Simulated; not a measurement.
Stackings of close-packed layers of CsBr (capitals for Cs, lower case for the other element), each relaxed to a stress under 0.05 GPa; energies count from the stacking AcBaCb (R-3m). The usual form of this compound is the CsCl type, which is no such stacking.

These are results of an electronic-structure code, DFT PBEsol, scalar-relativistic, plane waves, PAW, not measurements.

Cutoff 420 eV, Gaussian smearing of 0.02 eV, energies at zero smearing, symmetry of each start kept, no spin polarisation.

| start | atoms | k mesh | excess energy (meV/atom) | spacing of like layers (Å) | a (Å) | gap on the mesh (eV) |
| --- | --- | --- | --- | --- | --- | --- |
| AbAc | 4 | 6×6×3 | 22.0 | 4.359 | 4.955 | 4.29 |
| AcBc | 4 | 6×6×3 | 13.8 | 4.342 | 4.944 | 4.00 |
| AcBcAbCb | 8 | 6×6×2 | 7.7 | 4.261 | 5.008 | 4.16 |
| AcBaCbAbCaBc | 12 | 6×6×1 | 5.4 | 4.227 | 5.035 | 4.20 |
| AcBaCbAcBc | 10 | 6×6×2 | 6.4 | 4.247 | 5.022 | 4.15 |
| AcBaCaBcAbCaBc | 14 | 6×6×1 | 4.7 | 4.219 | 5.041 | 4.20 |

Spin-orbit coupling is left out, which matters for the bands of heavy elements. An odd mesh misses points on the zone edge, so a gap read on it can be too wide.

The reference crystal is a form of CsBr, which isn't its usual structure.

Cost: 6 runs of about 3.2 core-minutes in all, on Intel Xeon 6975P-C (Granite Rapids) (shared hosts).